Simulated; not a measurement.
Free-standing sheet of WS$_{2}$ (a trial structure of the 1T type), relaxed with PBE+D3(BJ):

```yaml
crystal:
  lattice:
    - [3.16829, 0.00000, 0.00000]
    - [-1.58414, 2.74382, 0.00000]
    - [0.00000, 0.00000, 32.00000]
  periodic: [true, true, false]
  atoms:
    - { symbol: W, position: [0.00000, 0.00000, 0.50000] }
    - { symbol: S, position: [0.33333, 0.66667, 0.54978] }
    - { symbol: S, position: [0.66667, 0.33333, 0.45022] }
```

The calculation used DFT PBE+D3(BJ), scalar-relativistic, plane waves, PAW. Cutoff 420 eV; k points 15×15×1 on the computed 3-atom cell (Γ-centred); Gaussian smearing, width 0.10 eV; no spin polarisation. The sheet is isolated along c (Coulomb cut-off).

```
Band gap on the sampled k points : none (metal)
Work function                    : 4.85 eV
```

Question: What does r2SCAN give at the same atoms (15×15×1 mesh, 500 eV)?

Answer: Band gap on the sampled k points none (metal or semimetal); work function 4.96 eV.

Spin-orbit coupling is left out, which matters for the bands of heavy elements.

Wall-clock times with 3 atoms in the input: r2SCAN single point, 29 s; PBE+D3(BJ) single point, 47 s. They ran on one thread (processor not recorded). The times give a sense of scale, and aren't a controlled comparison. The program was a development build.
